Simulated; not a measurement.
The cell is BaFBr built on the PbFCl prototype; cell and atoms were relaxed with r2SCAN. It is tetragonal, P4/nmm (No. 129); a = 4.523 Å, c = 7.479 Å in the conventional setting, 25.50 Å³ an atom. F has 4 Ba at 2.67 Å and 4 Br at 3.46 Å; Ba has 4 F at 2.67 Å and 5 Br at 3.41–3.44 Å; Br has 5 Ba at 3.41–3.44 Å and 4 F at 3.46 Å.

```cif
data_structure
_symmetry_space_group_name_H-M 'P4/nmm:1'
_symmetry_Int_Tables_number 129
_cell_length_a 4.5230
_cell_length_b 4.5230
_cell_length_c 7.4791
_cell_angle_alpha 90.000
_cell_angle_beta 90.000
_cell_angle_gamma 90.000
_cell_volume 153.00
loop_
_atom_site_label
_atom_site_type_symbol
_atom_site_symmetry_multiplicity
_atom_site_Wyckoff_symbol
_atom_site_fract_x
_atom_site_fract_y
_atom_site_fract_z
_atom_site_occupancy
F1 F 2 a 0.50000 0.50000 0.00000 1
Ba1 Ba 2 c 0.50000 0.00000 0.80971 1
Br1 Br 2 c 0.50000 0.00000 0.34930 1
```

5 runs of a plane-wave code on this cell differ in the functional (and in the settings that go with it). Levels are in eV from each run's valence top; v1 is the last filled band, c1 the first empty one.

Run A, mean stress 0.0 GPa (compression positive):
```
point     v2     v1    c1    c2
    Γ   0.00   0.00  5.40  6.18
    X  -0.31  -0.31  6.51  6.51
    M  -0.31  -0.31  6.90  6.90
    Z  -0.06  -0.06  6.02  6.09
    R  -0.28  -0.28  6.73  6.73
    A  -0.30  -0.30  7.52  7.52
```

Run B, mean stress 0.0 GPa (compression positive):
```
point     v2     v1    c1    c2
    Γ   0.00   0.00  7.26  7.81
    X  -0.34  -0.34  8.37  8.37
    M  -0.33  -0.33  8.82  8.82
    Z  -0.05  -0.05  7.95  7.97
    R  -0.32  -0.32  8.59  8.59
    A  -0.33  -0.33  9.56  9.56
```

Run C, mean stress +0.2 GPa (compression positive):
```
point     v2     v1    c1    c2
    Γ   0.00   0.00  6.81  7.34
    X  -0.34  -0.34  7.90  7.90
    M  -0.33  -0.33  8.33  8.33
    Z  -0.05  -0.05  7.47  7.52
    R  -0.31  -0.31  8.13  8.13
    A  -0.32  -0.32  9.05  9.05
```

Run D, mean stress +0.3 GPa (compression positive):
```
point     v2     v1    c1    c2
    Γ   0.00   0.00  6.09  6.64
    X  -0.33  -0.33  7.17  7.17
    M  -0.32  -0.32  7.60  7.60
    Z  -0.05  -0.05  6.74  6.79
    R  -0.30  -0.30  7.39  7.39
    A  -0.31  -0.31  8.30  8.30
```

Run E, mean stress -3.8 GPa (compression positive):
```
point     v2     v1    c1    c2
    Γ   0.00   0.00  4.65  4.97
    X  -0.33  -0.33  5.69  5.69
    M  -0.33  -0.33  6.03  6.03
    Z  -0.06  -0.06  5.24  5.36
    R  -0.30  -0.30  5.91  5.91
    A  -0.32  -0.32  6.70  6.70
```

**Question.** Match the runs to LDA, r2SCAN, HSE06, DDH-PBE0, PBE0.

**Answer.** A is r2SCAN, B is DDH-PBE0, C is PBE0, D is HSE06, E is LDA. In order of the gap: LDA 4.65, r2SCAN 5.40, HSE06 6.09, PBE0 6.81, DDH-PBE0 7.26 eV.

Simulation only: spin-unpolarised, and no claim that this is the phase found in nature.

The runs are scalar-relativistic, without spin-orbit coupling.

The program warns that its thresholds are loose for a hybrid's stress.

The meshes of the hybrids are coarse, so their gaps aren't converged to the digits shown.

Run times: 9 timed runs behind this (inputs of 6 atoms) took 3.1 to 68 s of wall time each (median 29 s), on 4 threads of Arm Neoverse V1. For example: LDA single point, 3.1 s; PBE band structure, 5.3 s; r2SCAN single point, 7 s; r2SCAN relaxation, 29 s; HSE06 single point, 53 s; PBE0 single point, 53 s. Launch command: `dft run input.yaml --threads 4 --pin off --max-ram 7372MiB --backend cpu --events-out ev --progress --plain --runs-dir out`. Each time covers all that its run computed. The hosts were shared with other jobs. The program was a development build.
